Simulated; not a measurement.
Method: r2SCAN, no spin polarisation; PAW, plane waves to 500 eV, 9×9×5 Γ-centred mesh, methfessel-paxton occupations (width 0.1945 eV), atoms fixed.

Computed maps in the lattice plane spanned by b (left to right, 4.60 Å, 14 points from zero) and c (bottom to top, 7.56 Å, 23 points from zero), 90° apart, at height 0.000 along a. The fields are smooth PAW ones with compensation charges, not the true ones near nuclei.

Valence density. Digits on a logarithmic scale: 0 up to 0.03 e/Å³, each further digit a factor of 1.6, 9 from 1.3 e/Å³ up:
```
99985322235899
99974333334799
99864344434689
77644455544467
44444555554444
22334566654332
22334566654332
44334555554334
76544455544456
98754444444578
99974333334799
99975322235799
99975333335799
99864333334689
88754444444578
65544455544455
33334556554333
22334566654332
33334556554333
55444455544445
87654444444567
99864333334689
99975333335799
```

Q: The cell is LaGeAu. Which atoms lie within 0.2 Å of this plane, and where (fractions of b and c)?

A: La at (0.00, 0.96), La at (0.00, 0.46). The whole cell:
```yaml
crystal:
  lattice:
    - [4.59904, 0.00000, 0.00000]
    - [-2.29952, 3.98289, 0.00000]
    - [0.00000, 0.00000, 7.55806]
  atoms:
    - { symbol: La, position: [0.00000, 0.00000, 0.96280] }
    - { symbol: La, position: [0.00000, 0.00000, 0.46280] }
    - { symbol: Au, position: [0.33330, 0.66670, 0.25000] }
    - { symbol: Au, position: [0.66660, 0.33330, 0.75000] }
    - { symbol: Ge, position: [0.33330, 0.66670, 0.67050] }
    - { symbol: Ge, position: [0.66660, 0.33330, 0.17050] }
```

Origin: a known structure type with other elements, at an estimated volume, so it need not be a known compound. Caveats: wide smearing; f levels without a U or exact exchange are poorly placed.

The run behind this (6 atoms in its input) took 2.7 min of wall time on one thread (processor not recorded). The program was a development build.
